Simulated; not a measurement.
# Re: the change of pressure with volume per atom

Equation of state of a cubic crystal from periodic Kohn-Sham density functional theory without spin; pressure of the converged LAPW basis. The results are calculated, by a development build.

Cell of the first row (space group Fm-3m, No. 225):
```
Re
1.0
      0.0000     1.9045     1.9045
      1.9045     0.0000     1.9045
      1.9045     1.9045     0.0000
Re
1
Direct
  0.00000 0.00000 0.00000
```

Settings of every row: formula Re; structure type fcc; functional r2SCAN; spin treatment none; k mesh 15x15x15; occupation method fermi-dirac; occupation width 0.1 eV; datasets all-electron LAPW; dirac inner shells no; nucleus point.

Limits: a cubic model structure, not a phase known at ambient conditions; no spin-orbit coupling, which can matter with elements this heavy.

| row | volume per atom (Å³) | pressure (GPa) | energy above lowest point (meV/atom) |
| --- | --- | --- | --- |
| 1 | 13.817 | 29.227 | 80.62 |
| 2 | 14.267 | 13.952 | 20.49 |
| 3 | 14.718 | ? | ? |
| 4 | 15.168 | -10.044 | 13.19 |
| 5 | 15.619 | -19.375 | 54.91 |

Question: what pressure should row 3 give?

Worked fit of pressure. Take u = (V_r/V)^(2/3) − 1 with V_r = 14.717 Å³ an atom, which is twice the finite (Eulerian) strain; such expansions in the strain, on which the Birch-Murnaghan equation of state is built, carry the rest volume and the bulk modulus. The shown rows have u = 0.04297, 0.02092, -0.01992, -0.03888. Least squares give pressure = 0.9761 + 586.859 × u + 1638.3 × u² GPa; a straight line predicts inner rows, each left out in turn, worse (root mean square 1.6 against 0.048 GPa). The rows lie off it by 0.009, -0.018, 0.020, -0.011 (root mean square 0.015 GPa). The pressure vanishes at u = -0.0017, or V = 14.75 Å³ an atom, and there the bulk modulus at fixed shape and fractions is B = −V dP/dV = (2/3)(1 + u) dP/du = 387 GPa. The withheld row has u = -5e-05, so the fit gives 0.9761 + 586.859 × (-5e-05) + 1638.3 × (-5e-05)² = 0.947 GPa.

The calculation gave 0.972 GPa. The fit lies 0.025 GPa (2.6 % of the value, 0.051 % of the column's range) below it; its largest miss of a shown row is 0.020 GPa.

The other values of row 3: energy above lowest point 0 meV/atom.
